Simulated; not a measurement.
## Convergence notes, G0W0 on ZrO2 (fluorite)

ZrO2 built on the fluorite prototype, relaxed with r2SCAN; one-shot G0W0 without spin-orbit coupling. Spin-unpolarised throughout; all numbers are computed.

```cif
data_structure
_symmetry_space_group_name_H-M 'Fm-3m'
_symmetry_Int_Tables_number 225
_cell_length_a 5.0894
_cell_length_b 5.0894
_cell_length_c 5.0894
_cell_angle_alpha 90.000
_cell_angle_beta 90.000
_cell_angle_gamma 90.000
_cell_volume 131.83
loop_
_atom_site_label
_atom_site_type_symbol
_atom_site_symmetry_multiplicity
_atom_site_Wyckoff_symbol
_atom_site_fract_x
_atom_site_fract_y
_atom_site_fract_z
_atom_site_occupancy
Zr1 Zr 4 a 0.00000 0.00000 0.00000 1
O1 O 8 c 0.25000 0.75000 0.75000 1
```

Gaps are read over the mesh points alone. G0W0 values are finite-basis, finite-mesh values.

| start | potentials | frequency model | mesh | empty bands | screening cutoff (eV) | Kohn-Sham gap (eV) | G0W0 gap (eV) | rough cost |
| --- | --- | --- | --- | --- | --- | --- | --- | --- |
| PBE | PAW | contour deformation | 4×4×4 | 53 | 80 | 3.36 | 4.64 | 6 core-seconds |
| PBE | PAW | contour deformation | 4×4×4 | 123 | 140 | 3.36 | 4.74 | 15 core-seconds |
| PBE | PAW | contour deformation | 4×4×4 | 227 | 210 | 3.36 | 4.85 | 50 core-seconds |
| HSE06 | PAW | contour deformation | 4×4×4 | 123 | 140 | 4.98 | 5.33 | 50 core-seconds |
| LDA | PAW | contour deformation | 4×4×4 | 123 | 140 | 3.25 | 4.83 | 15 core-seconds |
| r2SCAN | PAW | contour deformation | 4×4×4 | 123 | 140 | 3.89 | 4.88 | 19 core-seconds |
| PBE | PAW | Godby-Needs pole | 4×4×4 | 123 | 140 | 3.36 | 4.69 | 18 core-seconds |
| PBE | PAW | contour deformation | 6×6×6 | 53 | 80 | 3.36 | 4.64 | 30 core-seconds |
| PBE | norm-conserving | contour deformation | 4×4×4 | 123 | 140 | 3.36 | 4.74 | 40 core-seconds |

Over the mesh points the PBE gap of 3.36 eV becomes a quasiparticle gap of 4.85 eV (X to Γ), a change of +1.49 eV. Renormalisation factors Z lie between 0.74 and 0.80.

Raising bands and cutoff together moves the gap by +0.10 eV (80 to 140 eV), then +0.11 eV (140 to 210 eV); the last step is still large, so the basis limit isn't reached. Starting from HSE06 (4.98 eV against PBE's 3.36 eV) gives 5.33 eV, +0.59 eV from G0W0@PBE at the same screening cutoff. Starting from LDA (3.25 eV against PBE's 3.36 eV) gives 4.83 eV, +0.09 eV from G0W0@PBE at the same screening cutoff. Starting from r2SCAN (3.89 eV against PBE's 3.36 eV) gives 4.88 eV, +0.14 eV from G0W0@PBE at the same screening cutoff. The Godby-Needs plasmon pole differs from contour deformation by -0.05 eV. A 6×6×6 mesh in place of 4×4×4 changes the opening over PBE by 0.00 eV (the gap on the mesh by 0.00 eV). Norm-conserving potentials (wave cutoff 1240 eV against 420 eV) shift the quasiparticle gap by 0.00 eV and the PBE gap by 0.00 eV. r2SCAN runs take a wave cutoff of 500 eV.

Hardware used for the timed runs behind this: 2 threads of Arm Neoverse V2. The hosts were shared, and the program was a development build.
